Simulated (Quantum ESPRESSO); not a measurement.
# SiC (P6_3mc): a volume series of phonon spectra, part 5 of 10

Which modes of SiC drive its thermal expansion?

Quantum ESPRESSO 7.5; DFT PBE, scalar-relativistic, plane waves, GBRV ultrasoft pseudopotentials.

So far. Step 4 (Ground state at this cell): On a basis chosen for the relaxed cell the pressure is 0.0060 GPa, small enough for phonons. Step 5 (Zone-centre response): The Born charges sum to zero within 0.0034 e; the rest is removed before use. Acoustic frequencies in this log differ from zero by the error of the sum rule, which ph.x does not impose.

## Step 6: Forces on a displaced cell

One atom (for the harmonic constants) or a pair of atoms (for the cubic ones) is moved by a few hundredths of an ångström; the forces on all atoms give a column of force constants. The threshold is tight because the forces are small.

System of this step: SiC. The cell holds 32 atoms: 16 Si and 16 C. Cell: a = 6.182 Å, b = 6.182 Å, c = 10.145 Å, α = 90.0°, β = 90.0°, γ = 120.0°. It derives from SiC, repeated 2×2×2.

File disp-00001.in:

```
&CONTROL
  calculation = 'scf'
  prefix      = 'x'
  outdir      = './tmp'
  pseudo_dir  = './pseudo'
  tprnfor     = .true.
  disk_io     = 'none'
/
&SYSTEM
  ibrav       = 0
  nat         = 32
  ntyp        = 2
  ecutwfc     = 45.0
  ecutrho     = 270.0
  occupations = 'fixed'
  nbnd        = 66
/
&ELECTRONS
  conv_thr         = 1.0d-11
  mixing_beta      = 0.7
  electron_maxstep = 100
/
ATOMIC_SPECIES
 Si     28.0850  Si.upf
 C      12.0110  C.upf
CELL_PARAMETERS angstrom
     6.181597723    0.000000000    0.000000000
    -3.090798862    5.353420664    0.000000000
     0.000000000    0.000000000   10.144743668
ATOMIC_POSITIONS crystal
 Si     0.168350207   0.333333333   0.003975302
 Si     0.666666667   0.333333333   0.002291762
 Si     0.166666667   0.833333333   0.002291762
 Si     0.666666667   0.833333333   0.002291762
 Si     0.166666667   0.333333333   0.502291762
 Si     0.666666667   0.333333333   0.502291762
 Si     0.166666667   0.833333333   0.502291762
 Si     0.666666667   0.833333333   0.502291762
 Si     0.333333333   0.166666667   0.252291762
 Si     0.833333333   0.166666667   0.252291762
 Si     0.333333333   0.666666667   0.252291762
 Si     0.833333333   0.666666667   0.252291762
 Si     0.333333333   0.166666667   0.752291762
 Si     0.833333333   0.166666667   0.752291762
 Si     0.333333333   0.666666667   0.752291762
 Si     0.833333333   0.666666667   0.752291762
 C      0.166666667   0.333333333   0.190208238
 C      0.666666667   0.333333333   0.190208238
 C      0.166666667   0.833333333   0.190208238
 C      0.666666667   0.833333333   0.190208238
 C      0.166666667   0.333333333   0.690208238
 C      0.666666667   0.333333333   0.690208238
 C      0.166666667   0.833333333   0.690208238
 C      0.666666667   0.833333333   0.690208238
 C      0.333333333   0.166666667   0.440208238
 C      0.833333333   0.166666667   0.440208238
 C      0.333333333   0.666666667   0.440208238
 C      0.833333333   0.666666667   0.440208238
 C      0.333333333   0.166666667   0.940208238
 C      0.833333333   0.166666667   0.940208238
 C      0.333333333   0.666666667   0.940208238
 C      0.833333333   0.666666667   0.940208238
K_POINTS automatic
 4 4 2 0 0 0
```

Launch:

```
> OMP_NUM_THREADS=1 mpirun -n 2 pw.x -nk 2 -in disp-00001.in > disp-00001.out
```

The log of the run:

```text
[banner, memory and clock lines left out]
Program PWSCF v.7.5

     G-vector sticks info

     bravais-lattice index     =            0
     lattice parameter (alat)  =      11.6815  a.u.
     unit-cell volume          =    2265.5299 (a.u.)^3
     number of atoms/cell      =           32
     number of atomic types    =            2
     number of electrons       =       128.00
     number of Kohn-Sham states=           66
     kinetic-energy cutoff     =      45.0000  Ry
     charge density cutoff     =     270.0000  Ry
     scf convergence threshold =      1.0E-11
     mixing beta               =       0.7000
     number of iterations used =            8  plain     mixing
     Exchange-correlation= SLA  PW   PBE  PBE
                           (   1   4   3   4   0   0   0)

     celldm(1)=  11.681527  celldm(2)=   0.000000  celldm(3)=   0.000000
     celldm(4)=   0.000000  celldm(5)=   0.000000  celldm(6)=   0.000000

     crystal axes: (cart. coord. in units of alat)
               a(1) = (   1.000000   0.000000   0.000000 )
               a(2) = (  -0.500000   0.866025   0.000000 )
               a(3) = (   0.000000   0.000000   1.641120 )

     reciprocal axes: (cart. coord. in units 2 pi/alat)
               b(1) = (  1.000000  0.577350 -0.000000 )
               b(2) = (  0.000000  1.154701  0.000000 )
               b(3) = (  0.000000 -0.000000  0.609340 )

     PseudoPot. # 1 for Si read from file:
     ./pseudo/Si.upf
     Pseudo is Ultrasoft + core correction, Zval =  4.0
     Using radial grid of  899 points,  6 beta functions with:
                l(1) =   0
                l(2) =   0
                l(3) =   1
                l(4) =   1
                l(5) =   2
                l(6) =   2
     Q(r) pseudized with  8 coefficients,  rinner =    0.900   0.900   0.900
                                                       0.900   0.900

     PseudoPot. # 2 for C  read from file:
     ./pseudo/C.upf
     Pseudo is Ultrasoft + core correction, Zval =  4.0
     Using radial grid of  721 points,  4 beta functions with:
                l(1) =   0
                l(2) =   0
                l(3) =   1
                l(4) =   1
     Q(r) pseudized with  8 coefficients,  rinner =    1.100   1.100   1.100

     atomic species   valence    mass     pseudopotential
     Si                4.00    28.08500     Si( 1.00)
     C                 4.00    12.01100     C ( 1.00)

     No symmetry found

   Cartesian axes

     site n.     atom                  positions (alat units)
         1        Si     tau(   1) = (   0.0016835   0.2886751   0.0065239  )
         2        Si     tau(   2) = (   0.5000000   0.2886751   0.0037611  )
         3        Si     tau(   3) = (  -0.2500000   0.7216878   0.0037611  )
         4        Si     tau(   4) = (   0.2500000   0.7216878   0.0037611  )
         5        Si     tau(   5) = (   0.0000000   0.2886751   0.8243211  )
         6        Si     tau(   6) = (   0.5000000   0.2886751   0.8243211  )
         7        Si     tau(   7) = (  -0.2500000   0.7216878   0.8243211  )
         8        Si     tau(   8) = (   0.2500000   0.7216878   0.8243211  )
         9        Si     tau(   9) = (   0.2500000   0.1443376   0.4140411  )
        10        Si     tau(  10) = (   0.7500000   0.1443376   0.4140411  )
        11        Si     tau(  11) = (  -0.0000000   0.5773503   0.4140411  )
        12        Si     tau(  12) = (   0.5000000   0.5773503   0.4140411  )
        13        Si     tau(  13) = (   0.2500000   0.1443376   1.2346011  )
        14        Si     tau(  14) = (   0.7500000   0.1443376   1.2346011  )
        15        Si     tau(  15) = (  -0.0000000   0.5773503   1.2346011  )
        16        Si     tau(  16) = (   0.5000000   0.5773503   1.2346011  )
        17        C      tau(  17) = (   0.0000000   0.2886751   0.3121545  )
        18        C      tau(  18) = (   0.5000000   0.2886751   0.3121545  )
        19        C      tau(  19) = (  -0.2500000   0.7216878   0.3121545  )
        20        C      tau(  20) = (   0.2500000   0.7216878   0.3121545  )
        21        C      tau(  21) = (   0.0000000   0.2886751   1.1327145  )
        22        C      tau(  22) = (   0.5000000   0.2886751   1.1327145  )
        23        C      tau(  23) = (  -0.2500000   0.7216878   1.1327145  )
        24        C      tau(  24) = (   0.2500000   0.7216878   1.1327145  )
        25        C      tau(  25) = (   0.2500000   0.1443376   0.7224345  )
        26        C      tau(  26) = (   0.7500000   0.1443376   0.7224345  )
        27        C      tau(  27) = (  -0.0000000   0.5773503   0.7224345  )
        28        C      tau(  28) = (   0.5000000   0.5773503   0.7224345  )
        29        C      tau(  29) = (   0.2500000   0.1443376   1.5429945  )
        30        C      tau(  30) = (   0.7500000   0.1443376   1.5429945  )
        31        C      tau(  31) = (  -0.0000000   0.5773503   1.5429945  )
        32        C      tau(  32) = (   0.5000000   0.5773503   1.5429945  )

     number of k points=    20
                       cart. coord. in units 2pi/alat
        k(    1) = (   0.0000000   0.0000000   0.0000000), wk =   0.0625000
        k(    2) = (   0.0000000   0.0000000  -0.3046700), wk =   0.0625000
        k(    3) = (   0.0000000   0.2886751   0.0000000), wk =   0.1250000
        k(    4) = (   0.0000000   0.2886751  -0.3046700), wk =   0.1250000
        k(    5) = (   0.0000000  -0.5773503   0.0000000), wk =   0.0625000
        k(    6) = (   0.0000000  -0.5773503  -0.3046700), wk =   0.0625000
        k(    7) = (   0.2500000   0.4330127   0.0000000), wk =   0.1250000
        k(    8) = (   0.2500000   0.4330127  -0.3046700), wk =   0.1250000
        k(    9) = (  -0.2500000   0.1443376   0.0000000), wk =   0.1250000
        k(   10) = (   0.2500000   0.1443376   0.0000000), wk =   0.1250000
        k(   11) = (  -0.2500000   0.1443376  -0.3046700), wk =   0.1250000
        k(   12) = (   0.2500000   0.1443376  -0.3046700), wk =   0.1250000
        k(   13) = (   0.5000000  -0.2886751   0.0000000), wk =   0.0625000
        k(   14) = (  -0.5000000  -0.2886751   0.0000000), wk =   0.0625000
        k(   15) = (   0.5000000  -0.2886751  -0.3046700), wk =   0.0625000
        k(   16) = (  -0.5000000  -0.2886751  -0.3046700), wk =   0.0625000
        k(   17) = (  -0.2500000   0.4330127   0.0000000), wk =   0.1250000
        k(   18) = (   0.5000000   0.0000000   0.0000000), wk =   0.1250000
        k(   19) = (  -0.2500000   0.4330127   0.3046700), wk =   0.1250000
        k(   20) = (   0.5000000   0.0000000  -0.3046700), wk =   0.1250000

[...]
total energy              =    -337.87203087 Ry
     estimated scf accuracy    <       0.00000029 Ry

     iteration # 12     ecut=    45.00 Ry     beta= 0.70
     Davidson diagonalization with overlap
     ethr =  2.30E-10,  avg # of iterations =  2.0

     total energy              =    -337.87203090 Ry
     estimated scf accuracy    <       0.00000007 Ry

     iteration # 13     ecut=    45.00 Ry     beta= 0.70
     Davidson diagonalization with overlap
     ethr =  5.26E-11,  avg # of iterations =  2.0

     total energy              =    -337.87203091 Ry
     estimated scf accuracy    <          7.5E-09 Ry

     iteration # 14     ecut=    45.00 Ry     beta= 0.70
     Davidson diagonalization with overlap
     ethr =  5.89E-12,  avg # of iterations =  4.3

     total energy              =    -337.87203091 Ry
     estimated scf accuracy    <          5.9E-10 Ry

     iteration # 15     ecut=    45.00 Ry     beta= 0.70
     Davidson diagonalization with overlap
     ethr =  4.60E-13,  avg # of iterations =  4.8

     total energy              =    -337.87203091 Ry
     estimated scf accuracy    <          2.1E-10 Ry

     iteration # 16     ecut=    45.00 Ry     beta= 0.70
     Davidson diagonalization with overlap
     ethr =  1.61E-13,  avg # of iterations =  2.0

     total energy              =    -337.87203091 Ry
     estimated scf accuracy    <          2.1E-11 Ry

     iteration # 17     ecut=    45.00 Ry     beta= 0.70
     Davidson diagonalization with overlap
     ethr =  1.00E-13,  avg # of iterations =  2.0

     End of self-consistent calculation

          k = 0.0000 0.0000 0.0000 ( 11585 PWs)   bands (ev):

    -6.0166  -4.8436  -4.8272  -2.7486  -2.7407  -2.7347  -2.4996  -1.9074
    -1.8879  -1.8873  -1.8855  -1.8767  -1.8656  -1.2908  -1.2813  -1.2760
     0.8118   1.2248   1.2277   1.2329   1.2355   1.2425   1.2517   1.7039
     1.7049   1.7133   3.1738   3.1771   3.1832   4.0407   4.0478   4.0526
     5.0128   5.0240   6.1357   6.1378   6.1395   6.1763   6.1839   6.1863
     6.9946   6.9947   6.9999   7.0097   7.0130   7.0211   7.0922   7.1094
     7.1137   7.1165   7.1175   7.1232   8.1171   8.1214   8.2390   8.2394
     8.2448   8.7120   8.7124   8.7264   8.7371   9.3132   9.4293   9.4349
    12.1871  12.1943

          k = 0.0000 0.0000-0.3047 ( 11632 PWs)   bands (ev):

    -5.7254  -5.7056  -3.5066  -3.4913  -2.5253  -2.5074  -2.5065  -2.4979
    -2.4908  -2.4821  -1.3865  -1.3670  -1.3658  -1.3585  -1.3530  -1.3412
     1.1061   1.1078   1.1151   1.1235   1.1254   1.1357   2.2839   2.2892
     2.2905   2.2935   2.2979   2.3040   2.3107   2.3165   5.2979   5.3151
     5.3158   5.3174   5.3240   5.3297   6.3566   6.3578   6.3614   6.3755
     6.3780   6.3843   7.0950   7.1158   7.1181   7.1206   7.1255   7.1293
     7.8048   7.8057   7.8090   7.8129   7.8218   7.8255   7.8283   7.8337
     8.2754   8.2772   8.2933   8.3024   9.1997   9.2006   9.2164   9.2265
    12.5015  12.5153

          k = 0.0000 0.2887 0.0000 ( 11574 PWs)   bands (ev):

[...]
12.5240  12.9890

          k = 0.0000 0.2887-0.3047 ( 11560 PWs)   bands (ev):

[...]
12.5711  12.5809

          k = 0.0000-0.5774 0.0000 ( 11506 PWs)   bands (ev):

[...]
12.5946  12.5984

          k = 0.0000-0.5774-0.3047 ( 11532 PWs)   bands (ev):

[...]
13.3215  13.3274

          k = 0.2500 0.4330 0.0000 ( 11528 PWs)   bands (ev):

[...]
11.9825  13.8996

          k = 0.2500 0.4330-0.3047 ( 11538 PWs)   bands (ev):

[...]
13.0384  13.0527

          k =-0.2500 0.1443 0.0000 ( 11574 PWs)   bands (ev):

[...]
12.5249  12.9873

          k = 0.2500 0.1443 0.0000 ( 11574 PWs)   bands (ev):

[...]
12.5228  12.9874

          k =-0.2500 0.1443-0.3047 ( 11560 PWs)   bands (ev):

[...]
12.5716  12.5821

          k = 0.2500 0.1443-0.3047 ( 11560 PWs)   bands (ev):

[...]
12.5706  12.5800

          k = 0.5000-0.2887 0.0000 ( 11506 PWs)   bands (ev):

[...]
12.5924  12.6000

          k =-0.5000-0.2887 0.0000 ( 11506 PWs)   bands (ev):

[...]
12.5935  12.6003

          k = 0.5000-0.2887-0.3047 ( 11532 PWs)   bands (ev):

[...]
13.3167  13.3288

          k =-0.5000-0.2887-0.3047 ( 11532 PWs)   bands (ev):

[...]
13.3150  13.3255

          k =-0.2500 0.4330 0.0000 ( 11528 PWs)   bands (ev):

[...]
11.9819  13.8982

          k = 0.5000 0.0000 0.0000 ( 11528 PWs)   bands (ev):

[...]
11.9822  13.8939

          k =-0.2500 0.4330 0.3047 ( 11538 PWs)   bands (ev):

[...]
13.0374  13.0527

          k = 0.5000 0.0000-0.3047 ( 11538 PWs)   bands (ev):

    -4.9376  -4.9178  -3.9448  -3.9344  -3.9218  -3.9168  -2.7856  -2.7698
    -1.9433  -1.9320  -1.9225  -1.9191  -1.8650  -1.8447  -1.2381  -1.2179
     1.8653   1.8786   2.5389   2.5445   2.5503   2.5530   2.5566   2.5639
     2.7999   2.8132   3.4977   3.5160   4.3761   4.3797   4.3889   4.3984
     4.7217   4.7279   4.7344   4.7397   5.3343   5.3516   5.5989   5.6181
     5.9338   5.9350   5.9496   5.9554   6.2053   6.2164   6.2229   6.2405
     6.9934   7.0053   7.0642   7.0797   7.3513   7.3542   7.3658   7.3756
     8.0847   8.1021   8.1059   8.1072   8.2564   8.2766   8.3718   8.3792
    13.0379  13.0526

     highest occupied, lowest unoccupied level (ev):     9.4349   11.9819

!    total energy              =    -337.87203091 Ry
     estimated scf accuracy    <          3.4E-12 Ry

     The total energy is the sum of the following terms:
     one-electron contribution =      86.56640446 Ry
     hartree contribution      =      38.06120809 Ry
     xc contribution           =    -129.63383756 Ry
     ewald contribution        =    -332.86580590 Ry

     convergence has been achieved in  17 iterations

     Forces acting on atoms (cartesian axes, Ry/au):

     atom    1 type  1   force =    -0.00995623    0.00009992   -0.01648897
     atom    2 type  1   force =     0.00213372   -0.00071186   -0.00116496
     atom    3 type  1   force =     0.00070020   -0.00082736   -0.00078959
     atom    4 type  1   force =    -0.00053408    0.00154041   -0.00153790
     atom    5 type  1   force =     0.00008567    0.00000002    0.00077082
     atom    6 type  1   force =    -0.00009214    0.00014704    0.00020688
     atom    7 type  1   force =    -0.00011074   -0.00001064    0.00012922
     atom    8 type  1   force =     0.00014395   -0.00013621    0.00028412
     atom    9 type  1   force =     0.00131165   -0.00066306    0.00137330
     atom   10 type  1   force =    -0.00122086   -0.00080270    0.00028650
     atom   11 type  1   force =     0.00016633    0.00146276    0.00082767
     atom   12 type  1   force =    -0.00012096    0.00000106    0.00017274
     atom   13 type  1   force =    -0.00082909    0.00057757    0.00006140
     atom   14 type  1   force =     0.00090109    0.00042188    0.00158492
     atom   15 type  1   force =     0.00017084   -0.00099942    0.00082513
     atom   16 type  1   force =    -0.00012331   -0.00000004    0.00017393
[...]
atom   25 type  2   force =    -0.00011270    0.00001577   -0.00036479
     atom   26 type  2   force =     0.00020983    0.00017085   -0.00049627
     atom   27 type  2   force =    -0.00008574   -0.00018637   -0.00043020
     atom   28 type  2   force =     0.00006277   -0.00000017   -0.00005580
     atom   29 type  2   force =     0.00134891   -0.00026094    0.00171430
     atom   30 type  2   force =     0.00428617    0.00194218    0.00337172
     atom   31 type  2   force =     0.00091025   -0.00178191    0.00257659
     atom   32 type  2   force =    -0.00009734    0.00000081    0.00034807

     Total force =     0.022230     Total SCF correction =     0.000005
     Message from routine punch:
     Nothing written, as per user request (disk_io='none')
```

Wall time 8.4 min (2 MPI ranks of Arm Neoverse V2, shared host).

This step gave:

| Quantity | Value |
| --- | --- |
| gap on the k-mesh | 2.547 eV |

Force (size) by element, in eV/Å:

| element | atoms | mean | spread (r.m.s.) | least | largest |
| --- | --- | --- | --- | --- | --- |
| Si | 16 | 0.059 | 0.114 | 0.004 | 0.495 |
| C | 16 | 0.036 | 0.051 | 0.002 | 0.168 |

The atoms with the largest values:

| atom | x, y, z (Å) | force (eV/Å) |
| --- | --- | --- |
| Si1 | 0.01, 1.78, 0.04 | -0.256, 0.003, -0.424 |
| C17 | 0.00, 1.78, 1.93 | 0.028, 0.000, 0.166 |
| C30 | 4.64, 0.89, 9.54 | 0.110, 0.050, 0.087 |
| C31 | 0.00, 3.57, 9.54 | 0.023, -0.046, 0.066 |
| Si2 | 3.09, 1.78, 0.02 | 0.055, -0.018, -0.030 |
| Si4 | 1.55, 4.46, 0.02 | -0.014, 0.040, -0.040 |
| C29 | 1.55, 0.89, 9.54 | 0.035, -0.007, 0.044 |
| Si9 | 1.55, 0.89, 2.56 | 0.034, -0.017, 0.035 |

At this level the gap is 2.55 eV on the k-mesh of the self-consistent run, which can miss the band edges.

## Step 7: A displaced supercell

One atom (for the harmonic constants) or a pair of atoms (for the cubic ones) is moved by a few hundredths of an ångström; the forces on all atoms give a column of force constants. The threshold is tight because the forces are small.

disp-00002.in, as its differences from disp-00001.in of step 6:

```diff
@@ -30,3 +30,3 @@
 ATOMIC_POSITIONS crystal
- Si     0.168350207   0.333333333   0.003975302
+ Si     0.164983127   0.333333333   0.000608222
  Si     0.666666667   0.333333333   0.002291762
```

Launch:

```
> OMP_NUM_THREADS=1 mpirun -n 2 pw.x -nk 2 -in disp-00002.in > disp-00002.out
```

The log of the run:

```text
[banner, memory and clock lines left out]
Program PWSCF v.7.5

     G-vector sticks info

     bravais-lattice index     =            0
     lattice parameter (alat)  =      11.6815  a.u.
     unit-cell volume          =    2265.5299 (a.u.)^3
     number of atoms/cell      =           32
     number of atomic types    =            2
     number of electrons       =       128.00
     number of Kohn-Sham states=           66
     kinetic-energy cutoff     =      45.0000  Ry
[...]
atom    1 type  1   force =     0.01042844    0.00010730    0.01569272
     atom    2 type  1   force =    -0.00213409    0.00070333    0.00097617
     atom    3 type  1   force =    -0.00068918    0.00083440    0.00060449
[...]
atom   31 type  2   force =    -0.00090704    0.00181049   -0.00238249
     atom   32 type  2   force =     0.00009611    0.00000083   -0.00017521

     Total force =     0.021744     Total SCF correction =     0.000006
     Message from routine punch:
     Nothing written, as per user request (disk_io='none')
[key lines of the parts left out:]
!    total energy              =    -337.87204026 Ry
convergence has been achieved in  17 iterations
```

Run time: 8.5 min. Hardware: 2 MPI ranks; 17 min of CPU time.

[end of part 5 of 10]

[Logs are printed without paths, hosts, clocks, repeated set-up lines and the standing remarks that a program may print on its own settings, such as how far it seeks lower states.]

[Hosts, paths, dates, database ids (printed as entryN), source tags and the programs' standing remarks are cut or masked in the printed files.]

[A step with changed settings may run another functional than the one named; its input shows which.]

[Of the runs on displaced cells, only some may be shown.]
